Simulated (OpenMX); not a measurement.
## GaF in OpenMX: the effect of dispersion

GaF:

```xyz
2
Lattice="2.8877 0.0000 0.0000 0.0000 2.8877 0.0000 0.0000 0.0000 3.9161" Properties=species:S:1:pos:R:3 pbc="T T T"
Ga    0.0000    0.0000    0.0000
F     1.4438    1.4438    1.9581
```

The cell was built by a generator and needn't be a form met in nature.

Alike in all runs:

* Program: OpenMX 3.8.5
* Task: single point
* Functional: PBE
* Potentials or basis: OpenMX 2013 PBE set, Ga7.0-s3p2d2, F6.0-s2p2d1, grid cutoff 500 Ry
* k mesh: 7 × 7 × 5
* Occupations: fermi-dirac, width 0.05 eV
* Spin: no spin polarisation

```tsv
dispersion	pressure (GPa)
none	-3.0
D3	-3.0
D3(BJ)	?
D4	-5.0
```

What does the run with dispersion D3(BJ) give?

Pressure -3.8 GPa.

Caveats: the basis of atomic orbitals isn't converged, which shifts pressures, moduli and gaps.

Timing: 4 timed runs behind this (inputs of 2 atoms) needed 1.7 to 1.8 min of wall time each, on one thread of Intel Xeon 6975P-C (Granite Rapids). The hosts were shared with other jobs, which can slow a run.
